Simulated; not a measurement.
Levels of theory for YGa3N4 (ordering on wurtzite)

All numbers come from a PAW code. The cell comes from a prototype generator: it can be a known phase or a hypothetical one. No magnetic order is allowed.

An ordered 8-atom cell of YGa3N4 on the wurtzite lattice (Pm), relaxed with r2SCAN. Ga has 4 N at 1.94–2.04 Å; Ga has 4 N at 1.91–2.03 Å; Ga has 4 N at 1.89–1.99 Å; Y has 4 N at 2.15–2.30 Å; N has 3 Ga at 1.94–1.96 Å and 1 Y at 2.23 Å; N has 2 Ga at 1.89–1.91 Å and 2 Y at 2.15 Å; N has 4 Ga at 1.99–2.03 Å; N has 3 Ga at 2.02–2.04 Å and 1 Y at 2.30 Å.

Space group Pm (No. 6). a = 5.304 Å, b = 3.332 Å, c = 5.851 Å, α = 90.00°, β = 90.70°, γ = 90.00°

| atom | site | symmetry | x | y | z |
| --- | --- | --- | --- | --- | --- |
| Ga | 1a | m | 0.0010 | 0.0000 | 0.3227 |
| Ga | 1b | m | 0.9971 | 0.5000 | 0.8441 |
| Ga | 1b | m | 0.5090 | 0.5000 | 0.1657 |
| Y | 1a | m | 0.5096 | 0.0000 | 0.6643 |
| N | 1a | m | 0.6356 | 0.0000 | 0.3030 |
| N | 1b | m | 0.6375 | 0.5000 | 0.8661 |
| N | 1b | m | 0.1335 | 0.5000 | 0.1693 |
| N | 1a | m | 0.0768 | 0.0000 | 0.6648 |

Band edges at fixed r2SCAN geometry:
```tsv
level	k mesh	gap (eV)	kind	edges	least direct gap (eV)	rough cost
PBE	6×8×4	1.30	indirect	E → Γ	1.58	50 core-seconds
PBE+SOC	6×8×4	1.30	indirect	E → Γ	1.58	5 core-minutes
r2SCAN	6×8×4	1.67	indirect	E → Γ	1.96	80 core-seconds
HSE06	4×4×4	2.52	indirect	E → Γ	2.74	9 core-minutes
PBE0	4×4×4	3.22	indirect	E → Γ	3.41	8 core-minutes
```
PBE, PBE+SOC: smearing of 0.02 eV; the others have fixed occupations.
Wave cutoffs: 420 eV, 500 eV (r2SCAN).
Costs come from shared machines and give only the order; PBE's includes the band path. The runs had 4 threads of Arm Neoverse V2 (shared host).

HSE06 gives an indirect gap of 2.52 eV, from E to Γ; the least direct gap is 2.74 eV at Γ. Spin-orbit coupling changes the PBE gap by 0.00 eV, to 1.30 eV.

r2SCAN covers 30 % of the step from PBE to HSE06, while HSE06 needs about 6 times r2SCAN's cost (on a coarser mesh). Spin-orbit coupling moves the least or the direct gap by up to 0.01 eV, so it can be left out where a tenth of an eV counts. Among these functionals the gap stays indirect.

r2SCAN (ground state on 4×6×4): ε∞: a tensor with principal values 5.76, 6.15, 6.26. Born charges, averaged over directions: Ga +2.72 to +2.74, Y +3.24, N -2.92 to -2.79 e.

Only the levels marked +SOC include spin-orbit coupling.

The meshes of the hybrids are coarse, so their gaps aren't converged to the digits shown.
